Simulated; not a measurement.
Here is a calculation.

input.yaml

```yaml
crystal:
  lattice:
    - [0.0, 2.7753, 2.7753]
    - [2.7753, 0.0, 2.7753]
    - [2.7753, 2.7753, 0.0]
  atoms:
    - { symbol: Ti, position: [0.5, 0.5, 0.5] }
    - { symbol: P, position: [0.25, 0.25, 0.25] }
hamiltonian:
  xc: lda
  pseudopotentials: { kind: paw }
  hubbard: { sites: [{ species: Ti, l: d, u_eff: 5.0 }] }
kpoints:
  mp_grid: { grid: [8, 8, 8] }
  band_path:
    path:
      - [[0.0, 0.0, 0.0], [0.5, 0.0, 0.5], [0.5, 0.25, 0.75], [0.375, 0.375, 0.75], [0.0, 0.0, 0.0], [0.5, 0.5, 0.5], [0.625, 0.25, 0.625], [0.5, 0.25, 0.75], [0.5, 0.5, 0.5], [0.375, 0.375, 0.75]]
      - [[0.625, 0.25, 0.625], [0.5, 0.0, 0.5]]
    npoints: 14
scf:
  occupations: { method: fermi_dirac, width: 0.05 }
  n_extra_bands: 6
output:
  forces: true
  stress: true
  eigenvalues: true
  fatbands: false
```

Potentials or basis: built-in PAW.

Command:

```bash
$ dft run input.yaml --threads 2 --pin off --max-ram 5632MiB --backend cpu --events-out ev --progress --plain --runs-dir out
```

Q: What does it give for the pressure?

A: -0.5 GPa.

Q: What does it give for the band gap on the k mesh?

A: None (metal or under the smearing width).

Eigenvalues of the final occupation matrices:
```tsv
site	spin	trace	eigenvalues
site 1	1	1.31	0.08 0.08 0.39 0.39 0.39
```

Caveat: U without spin polarisation on a metal has little footing; the PAW data sets come from PBE, with cores solved anew for the run's functional, which leaves a small shift of forces and pressure; the U is typed as a test and isn't derived for this compound.

Time and hardware: the LDA+U band structure behind this (2 atoms in its input) took 1.2 s (wall time) on 2 threads of AMD EPYC 9R45 (Zen 5), with a peak memory of 0.38 GiB. The host was shared with other jobs. The program was a development build.
